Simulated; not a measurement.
**ZnF2 with sulfur replacing F: Gradients and hyperfine constants around a point defect**

Defect: sulfur replacing F, neutral cell, 24 atoms; a supercell of ZnF2 (space group Pbcn) built from a Materials Project structure (computed, not necessarily an observed phase), with the ions relaxed around the defect (PBE).

```yaml
crystal:
  lattice:
    - [0.00000, 5.65624, 5.14289]
    - [4.68135, 0.00000, 5.14289]
    - [4.68135, 5.65624, 0.00000]
  atoms:
    - { symbol: Zn, position: [0.45755, 0.29222, 0.21148] }
    - { symbol: Zn, position: [0.95996, 0.78041, 0.71216] }
    - { symbol: Zn, position: [0.53684, 0.71144, 0.28831] }
    - { symbol: Zn, position: [0.04741, 0.21236, 0.81821] }
    - { symbol: Zn, position: [0.04307, 0.21189, 0.27866] }
    - { symbol: Zn, position: [0.53842, 0.70627, 0.79344] }
    - { symbol: Zn, position: [0.47493, 0.28989, 0.68798] }
    - { symbol: Zn, position: [0.95317, 0.78853, 0.21110] }
    - { symbol: S, position: [0.93706, 0.13145, 0.65052] }
    - { symbol: F, position: [0.47713, 0.60028, 0.12704] }
    - { symbol: F, position: [0.78399, 0.12928, 0.12648] }
    - { symbol: F, position: [0.29500, 0.62726, 0.60295] }
    - { symbol: F, position: [0.35392, 0.22495, 0.54168] }
    - { symbol: F, position: [0.85110, 0.71365, 0.04954] }
    - { symbol: F, position: [0.38559, 0.04023, 0.22494] }
    - { symbol: F, position: [0.87972, 0.54724, 0.73088] }
    - { symbol: F, position: [0.13479, 0.46472, 0.25056] }
    - { symbol: F, position: [0.59761, 0.96030, 0.78388] }
    - { symbol: F, position: [0.15547, 0.28932, 0.95453] }
    - { symbol: F, position: [0.64675, 0.76354, 0.46497] }
    - { symbol: F, position: [0.70527, 0.37325, 0.37263] }
    - { symbol: F, position: [0.21021, 0.86560, 0.90309] }
    - { symbol: F, position: [0.53493, 0.38909, 0.86094] }
    - { symbol: F, position: [0.04011, 0.88684, 0.35404] }
```

Atoms are numbered from 1 in the order listed; like atoms form one site, named after its first atom.

The defect sits at fractional position (0.9371, 0.1314, 0.6505).

All values are calculated (DFT, r2SCAN, plane waves and PAW, scalar-relativistic, collinear spin, 500 eV cutoff, Γ-centred 3×3×3 k-points, Fermi–Dirac smearing 0.01 eV), not measured. Start moments as typed (μB): 1 on each S, none on the rest.

V_zz is the principal component of the electric field gradient with the largest magnitude, η = (V_xx − V_yy)/V_zz and C_Q = eQV_zz/h.

Moments used: Q(33S) = -69.40 mb; Q(67Zn) = 122.0 mb. A dash for C_Q marks nuclei without such a moment.

A_iso = (2μ₀/3) g_e μB g_N μN ρ_s(0)/(2S h), the Fermi-contact part, from the all-electron spin density at the nucleus; none is given for heavy atoms that carry spin.

The last gradient column comes from a run on the pure host: its own cell of 12 atoms at the same lattice, r2SCAN, 6×5×5 k-points, ions relaxed with PBE. Small differences can come from the two k-meshes.

Problem. What gradients do the nuclei at and around the defect feel?

Solution. The cell carries 1 unpaired electron (S = 1/2).

```
site  atoms alike  distance (Å)  to the next image (Å)  V_zz (10²¹ V/m²)     η  C_Q (MHz)  V_zz (η) in the pure host  m (μB)   A_iso (MHz)
   S            1          0.00                   6.95              24.1  0.16      -40.5             F -8.12 (0.60)    0.47    79.2 (33S)
 Zn4            1          2.19                   5.48             -5.83  0.37      -17.2               -0.97 (0.08)    0.01  -21.6 (67Zn)
 Zn2            1          2.22                   4.82             -6.03  0.30      -17.8               -0.97 (0.08)    0.01  -16.9 (67Zn)
 Zn5            1          2.25                   5.40             -5.43  0.14      -16.0               -0.97 (0.08)    0.01  -12.3 (67Zn)
 F23            1          2.56                   5.17              5.60  0.90          –               -8.12 (0.60)    0.07   332.4 (19F)
 F24            1          2.85                   5.03             -7.27  0.58          –               -8.12 (0.60)    0.01    19.1 (19F)
 F18            1          2.88                   5.15              8.03  0.74          –               -8.12 (0.60)    0.01    23.4 (19F)
 F21            1          2.89                   5.30             -7.76  0.50          –               -8.12 (0.60)    0.01     2.4 (19F)
 F16            1          2.97                   4.06             -7.64  0.23          –               -8.12 (0.60)    0.00    -8.9 (19F)
 F22            1          2.97                   5.34             -7.59  0.71          –               -8.12 (0.60)    0.01    28.1 (19F)
 F17            1          2.98                   5.12             -8.23  0.65          –               -8.12 (0.60)    0.00     0.7 (19F)
 F11            1          2.98                   4.62             -8.25  0.66          –               -8.12 (0.60)    0.00    -4.0 (19F)
 Zn3            1          4.01                   4.53             -1.72  0.61      -5.07               -0.97 (0.08)    0.00   -0.5 (67Zn)
 F10            1          4.43                   4.94             -8.49  0.55          –               -8.12 (0.60)    0.00     2.6 (19F)
```

The nearest sites are listed, then the nearest (where missing) and the farthest of each element: 14 of 24 sites, with |V_zz| up to 8.23 on the others.

Against the pure host, among the host's own atoms, the gradient tensor moves most on Zn2 at 2.22 Å, by 6.42 along its most changed direction (V_zz from -0.97 to -6.03, now along another axis); on F10, the farthest listed (4.43 Å), it moves by 0.88. On Zn4, Zn2, F23 and F18 the largest value lies along another axis than in the host, so the two V_zz can't be compared directly.

The impurity has 3 Zn at 2.19–2.25 Å; also 1 Zn at 3.01 Å.

The defect repeats with the cell of 24 atoms, so it feels its images. F10 lies about as near to a second image as to the first, so V_zz and η there (zeros too) aren't those beside a lone defect. The program didn't check the stability of this electronic state in full, so a lower one may lie near. With these PAW files V_zz is typically within 2 to 3 % of all-electron values, but misses above 10 % occur on Zn. Where η is near 1 the sign of V_zz means little. At these positions the forces reach 0.2 eV/Å with r2SCAN. Semilocal functionals spread defect spins too far and underestimate core polarisation.

Hardware: 4 threads of Arm Neoverse N1 (aarch64; 8 cores open to the job, memory cap 8.0 GiB, no GPU), a shared host with a load of 0.3 a core. Wall time 4.4 min, CPU time 17 min, peak memory 2.2 GiB.
